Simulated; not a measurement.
# The Hg atom: HSE06 and PBE0 against PBE

How do the levels and moments change when part of the exchange is made exact, and what does it cost? PBE is run first for comparison.

Computed with an electronic-structure code (DFT, plane waves (420 eV) with PBE-made PAW files, scalar-relativistic; functionals as named at each step, unless a step says otherwise).

**1. Starting point**

A box of 14.0 × 14.4 × 14.8 Å, with unequal sides, keeps the periodic images far apart.

Coordinates:

```xyz
1
Lattice="14.0000 0.0000 0.0000 0.0000 14.4000 0.0000 0.0000 0.0000 14.8000" Properties=species:S:1:pos:R:3 pbc="T T T"
Hg    7.0000    7.2000    7.4000
```

**2. PBE**

The run with PBE.

Contents of input.yaml:

```yaml
crystal:
  lattice:
    - [14.0, 0.0, 0.0]
    - [0.0, 14.4, 0.0]
    - [0.0, 0.0, 14.8]
  atoms:
    - { symbol: Hg, position: [0.5, 0.5, 0.5], spin: 0.01 }
  symmetry: { detect: false, time_reversal: true }
hamiltonian:
  xc: pbe
  pseudopotentials:
    kind: paw
    paw:
      Hg: "pseudopotentials/Hg.paw"
basis:
  ecutwfc: 420
  fft_grid_basis: typed
kpoints:
  mp_grid: { grid: [1, 1, 1], shift: [0, 0, 0] }
magnetization:
  spin_polarized: true
scf:
  occupations: { method: fermi_dirac, width: 0.01 }
output:
  write_density: true
  write_potential: true
  elf: true
  volumetric_format: npy
```

The run is started by

```console
> dft run input.yaml --threads 4 --pin off --max-ram 10240MiB --backend cpu --events-out ev --progress --plain --runs-dir out
```

Log, shortened:

```text
Warning: RAYON_NUM_THREADS=4 ignored (pool sized by the plan → 4); use --threads N
[...]
Pseudopotentials: kind: paw
Pseudopotential: Hg, paw, valence charge 20, recommended cutoff 420 eV (normal), <dir>
Functional definition: PBE
[...]
Crystal: 1 atoms, lattice volume = 2983.680 Å³
Basis set: ecut = 420 eV, 58327 PW (Γ)
Bands: 15, of which v1, the nominal top of the filled ones, is band 10 counted from 1 (9 counted from 0)
Symmetry: 1 space group operations
k-points: 1
[...]
Starting moments: Σ|m| = 0.01 μB on 1 of 1 site
[...]
SCF iter   1: F=—  HF=-13813.273569 eV  |F-HF|=—  |Δ(HF+E_count)|=         —  Δρ=5.79e-5 (↑5.14e-5 ↓5.79e-5)  dr2=1.19e-5  dr2_m=5.88e-5  M=0.000 μB ∫|m|=0.001 μB  β_m=0.30  ethr=6.33e-8  ⟨swp⟩=5.0  Hψ=330  notcnv=0
[...]
spin=Collinear: Resta preconditioning applied to the charge; magnetization (m = ρ↑ − ρ↓) channel mixes plain (no charge-response kernel on spin).
[...]
spin-set hold released at iteration 6 (site moments contracting): the magnetisation degrees of freedom join the quasi-Newton model from the next iteration; the mixer history was flushed
[...]
SCF iter   9: F=-13813.273604 eV  HF=-13813.273604 eV  |F-HF|=5.46e-12  |Δ(HF+E_count)|=  1.44e-10  Δρ=3.11e-8 (↑1.58e-8 ↓3.11e-8)  dr2=2.86e-11  dr2_m=1.01e-11  M=0.000 μB ∫|m|=0.000 μB  ethr=1.00e-12  ⟨swp⟩=3.0  Hψ=65  notcnv=0
[...]
iteration 9: the least curvature of the free energy that was read at this close is 0.798 (0.798 in the run's own bands): not negative
WARN: the starting moments were not kept: the SCF closed with an absolute magnetisation of 1.3e-6 μB, where they sum to 0.01 μB in size (1 site). That is at most 0.1 of that sum. Measured as dr2_m measures the in/out step, that magnetisation stands 6.0e-13 eV from none, at or under the [...]
WARN: The output density's exchange-correlation potential varies sharply where the density is thin. Do not read a vacuum level from v_tot or v_xc, or from such a field of the output density. On a cell that repeats whose density bears no net charge and no dipole along the vacuum's axis use [...]
SCF converged after 9 iterations
Magnetization: 0.0000 μB (10.0000 up, 10.0000 down)
Absolute magnetization: 0.0000 μB (∫|ρ↑−ρ↓|, with the PAW one-centre terms)
Spin contamination: 0.0000 ħ² per cell (⟨S²⟩ above its minimum at these occupations)
Per-site moments (μB) at R_I (Å): [(-2.1559181815475464e-11, 5.775)]
Free energy (F): -13813.273604 eV
[...]
E sigma→0 (E₀):  -13813.273604 eV
Fermi energy:    -3.782207 eV
[...]
--- Band table (eV) ---
  k-point 0 ↑: bands = ["-117.8305", "-66.2864", "-66.2864", "-66.2864", "-9.7177", "-9.7177", "-9.7177", "-9.7177", "-9.7177", "-6.6589", "-0.8955", "-0.8946", "-0.8934", "0.0012", "0.7143"]
[...]
```

Run time: 7.3 s. Hardware: 4 threads of Intel Xeon 6975P-C (Granite Rapids), shared host; peak memory 1.5 GiB.

Density in a lattice plane of the grid's cell (edges 14.00 and 14.80 Å, at 0.500 of the third edge), which holds Hg. It is the smooth density of the valence electrons, not physical close to the nuclei.

Values in e/Å³, 12 rows by 12 columns:
```
 0.00  0.00  0.00  0.00  0.00  0.00  0.00  0.00  0.00  0.00  0.00  0.00
 0.00  0.00  0.00  0.00  0.00  0.00  0.00  0.00  0.00  0.00  0.00  0.00
 0.00  0.00  0.00  0.00  0.00  0.00  0.00  0.00  0.00  0.00  0.00  0.00
 0.00  0.00  0.00  0.00  0.00  0.00  0.00  0.00  0.00  0.00  0.00  0.00
 0.00  0.00  0.00  0.00  0.00  0.05  0.30  0.05  0.00  0.00  0.00  0.00
 0.00  0.00  0.00  0.00  0.01  0.41 17.72  0.41  0.01  0.00  0.00  0.00
 0.00  0.00  0.00  0.00  0.00  0.05  0.30  0.05  0.00  0.00  0.00  0.00
 0.00  0.00  0.00  0.00  0.00  0.00  0.00  0.00  0.00  0.00  0.00  0.00
 0.00  0.00  0.00  0.00  0.00  0.00  0.00  0.00  0.00  0.00  0.00  0.00
 0.00  0.00  0.00  0.00  0.00  0.00  0.00  0.00  0.00  0.00  0.00  0.00
 0.00  0.00  0.00  0.00  0.00  0.00  0.00  0.00  0.00  0.00  0.00  0.00
 0.00  0.00  0.00  0.00  0.00  0.00  0.00  0.00  0.00  0.00  0.00  0.00
```
Columns run along the first of these edges and rows up along the second, over one cell in 12 and 12 even steps from the bottom left corner. Atoms in the plane (fractional): Hg at (0.50, 0.50).

**3. HSE06 single point**

The run with HSE06.

input.yaml: that of step 2 with these lines changed.

```diff
@@ -9,3 +9,3 @@
 hamiltonian:
-  xc: pbe
+  xc: hse06
   pseudopotentials:
```

The run is started by

```console
> dft run input.yaml --threads 4 --pin off --max-ram 10240MiB --backend cpu --events-out ev --progress --plain --runs-dir out
```

Log, shortened:

```text
Warning: RAYON_NUM_THREADS=4 ignored (pool sized by the plan → 4); use --threads N
[...]
Pseudopotentials: kind: paw
Pseudopotential: Hg, paw, valence charge 20, recommended cutoff 420 eV (normal), <dir>
Functional definition: HSE06
[...]
Crystal: 1 atoms, lattice volume = 2983.680 Å³
Basis set: ecut = 420 eV, 58327 PW (Γ)
Bands: 15, of which v1, the nominal top of the filled ones, is band 10 counted from 1 (9 counted from 0)
Symmetry: 1 space group operations
k-points: 1
[...]
Starting moments: Σ|m| = 0.01 μB on 1 of 1 site
[...]
SCF iter   1: F=—  HF=-13813.275183 eV  |F-HF|=—  |Δ(HF+E_count)|=         —  Δρ=1.93e-4 (↑1.93e-4 ↓1.13e-4)  dr2=2.26e-3  dr2_m=5.88e-5  M=0.000 μB ∫|m|=0.001 μB  β_m=0.30  ethr=8.21e-6  ⟨swp⟩=20.0  Hψ=306  notcnv=4  reapply=2
[...]
spin-set hold released at iteration 5 (site moments contracting): the magnetisation degrees of freedom join the quasi-Newton model from the next iteration; the mixer history was flushed
[...]
WARN: the starting moments were not kept: the SCF closed with an absolute magnetisation of 3.4e-6 μB, where they sum to 0.01 μB in size (1 site). That is at most 0.1 of that sum. Measured as dr2_m measures the in/out step, that magnetisation stands 1.3e-12 eV from none, at or under the [...]
WARN: The output density's exchange-correlation potential varies sharply where the density is thin. Do not read a vacuum level from v_tot or v_xc, or from such a field of the output density. On a cell that repeats whose density bears no net charge and no dipole along the vacuum's axis use [...]
this state was not tested for a lower state beside it, because the functional holds exact exchange (a hybrid, or Hartree-Fock), whose exchange loop this test does not read (fock_operator); the stability check (scf.self_checks: high) cannot read this state: a pseudopotential is PAW: the [...]
hybrid SCF converged: 2 outer / 8 inner (+7 warm-up), last move |dexx| = 1.34e-7 eV, tail = 2.54e-7 eV
Magnetization: 0.0000 μB (10.0000 up, 10.0000 down)
Absolute magnetization: 0.0000 μB (∫|ρ↑−ρ↓|, with the PAW one-centre terms)
Spin contamination: 0.0000 ħ² per cell (⟨S²⟩ above its minimum at these occupations)
Per-site moments (μB) at R_I (Å): [(-9.085456254424662e-11, 5.775)]
Free energy (F): -13816.481732 eV
Frozen-core exchange: fock
[...]
E sigma→0 (E₀):  -13816.481732 eV
Fermi energy:    -3.834474 eV
[...]
--- Band table (eV) ---
  k-point 0 ↑: bands = ["-122.9390", "-70.1137", "-70.1137", "-70.1137", "-11.1648", "-11.1648", "-11.1648", "-11.1647", "-11.1647", "-7.0090", "-0.6505", "-0.6490", "-0.6471"]
[...]
  guard bands above this table: 2 of the run's 15 bands. The solve was not asked for them (output.publish_guard_bands: true or output.eigenvalues: true publishes all)
```

Run time: 11 s. Hardware: 4 threads of Intel Xeon 6975P-C (Granite Rapids), shared host; peak memory 2.4 GiB.

**4. PBE0**

The run with PBE0.

input.yaml: that of step 3 with these lines changed.

```diff
@@ -9,3 +9,3 @@
 hamiltonian:
-  xc: hse06
+  xc: pbe0
   pseudopotentials:
@@ -23,6 +23 @@
   occupations: { method: fermi_dirac, width: 0.01 }
-output:
-  write_density: true
-  write_potential: true
-  elf: true
-  volumetric_format: npy
```

The run is started by

```console
> dft run input.yaml --threads 4 --pin off --max-ram 10240MiB --backend cpu --events-out ev --progress --plain --runs-dir out
```

Log, shortened:

```text
Warning: RAYON_NUM_THREADS=4 ignored (pool sized by the plan → 4); use --threads N
[...]
Pseudopotentials: kind: paw
Pseudopotential: Hg, paw, valence charge 20, recommended cutoff 420 eV (normal), <dir>
Functional definition: PBE0
[...]
Crystal: 1 atoms, lattice volume = 2983.680 Å³
Basis set: ecut = 420 eV, 58327 PW (Γ)
Bands: 15, of which v1, the nominal top of the filled ones, is band 10 counted from 1 (9 counted from 0)
Symmetry: 1 space group operations
k-points: 1
[...]
Starting moments: Σ|m| = 0.01 μB on 1 of 1 site
[...]
SCF iter   1: F=—  HF=-13813.275218 eV  |F-HF|=—  |Δ(HF+E_count)|=         —  Δρ=1.95e-4 (↑1.95e-4 ↓1.15e-4)  dr2=2.31e-3  dr2_m=5.88e-5  M=0.000 μB ∫|m|=0.001 μB  β_m=0.30  ethr=8.46e-6  ⟨swp⟩=20.0  Hψ=306  notcnv=4  reapply=2
[...]
spin-set hold released at iteration 5 (site moments contracting): the magnetisation degrees of freedom join the quasi-Newton model from the next iteration; the mixer history was flushed
[...]
WARN: the starting moments were not kept: the SCF closed with an absolute magnetisation of 2.0e-6 μB, where they sum to 0.01 μB in size (1 site). That is at most 0.1 of that sum. Measured as dr2_m measures the in/out step, that magnetisation stands 4.6e-13 eV from none, at or under the [...]
this state was not tested for a lower state beside it, because the functional holds exact exchange (a hybrid, or Hartree-Fock), whose exchange loop this test does not read (fock_operator); the stability check (scf.self_checks: high) cannot read this state: a pseudopotential is PAW: the [...]
hybrid SCF converged: 2 outer / 9 inner (+7 warm-up), last move |dexx| = 1.66e-7 eV, tail = 1.19e-8 eV
Magnetization: 0.0000 μB (10.0000 up, 10.0000 down)
Absolute magnetization: 0.0000 μB (∫|ρ↑−ρ↓|, with the PAW one-centre terms)
Spin contamination: 0.0000 ħ² per cell (⟨S²⟩ above its minimum at these occupations)
Per-site moments (μB) at R_I (Å): [(-1.580356873872553e-11, 5.775)]
Free energy (F): -13813.561267 eV
Frozen-core exchange: fock
[...]
E sigma→0 (E₀):  -13813.561267 eV
Fermi energy:    -3.873311 eV
[...]
--- Band table (eV) ---
  k-point 0 ↑: bands = ["-123.3357", "-70.5226", "-70.5226", "-70.5226", "-11.5688", "-11.5688", "-11.5688", "-11.5688", "-11.5688", "-7.4002", "-0.3378"]
[...]
  guard bands above this table: 4 of the run's 15 bands. The solve was not asked for them (output.publish_guard_bands: true or output.eigenvalues: true publishes all)
```

It took 10 s on 4 threads of Intel Xeon 6975P-C (Granite Rapids), shared host; peak memory 2.4 GiB.

**5. The functionals compared**

| functional | gap between levels | Fermi energy (eV) | magnetic state | SCF cycles | exchange loops | CPU time |
| --- | --- | --- | --- | --- | --- | --- |
| PBE | 5.76 eV | -3.782 | total moment 0.00 μB | 9 | - | 26 s |
| HSE06 | 6.36 eV | -3.834 | total moment 0.00 μB | 15 | 2 | 36 s |
| PBE0 | 7.06 eV | -3.873 | total moment 0.00 μB | 16 | 2 | 33 s |

**6. Summary of results**

```
                                                       quantity                 value
                                                       PBE: gap               5.76 eV
                                            PBE: magnetic state  total moment 0.00 μB
                                                     HSE06: gap               6.36 eV
                                          HSE06: magnetic state  total moment 0.00 μB
                              HSE06: SCF cycles, exchange loops                 15, 2
                               HSE06: CPU time over that of PBE                   1.4
                                                      PBE0: gap               7.06 eV
                                           PBE0: magnetic state  total moment 0.00 μB
                               PBE0: SCF cycles, exchange loops                 16, 2
                                PBE0: CPU time over that of PBE                   1.3
HSE06: above the element's usual form (alpha-Hg (rhombohedral))          0.19 eV/atom
```

What this shows: The gap goes from 5.76 eV under PBE to 6.36 eV under HSE06. HSE06 cost 1.4 times the CPU time of PBE. PBE0 gives a gap of 7.06 eV. HSE06 needed 2 outer loops of the exchange operator. The atom lies 0.19 eV above the element's usual form under HSE06 (from a run of its own). Absolute energies differ from functional to functional, by eV per atom at times, and say nothing by themselves.
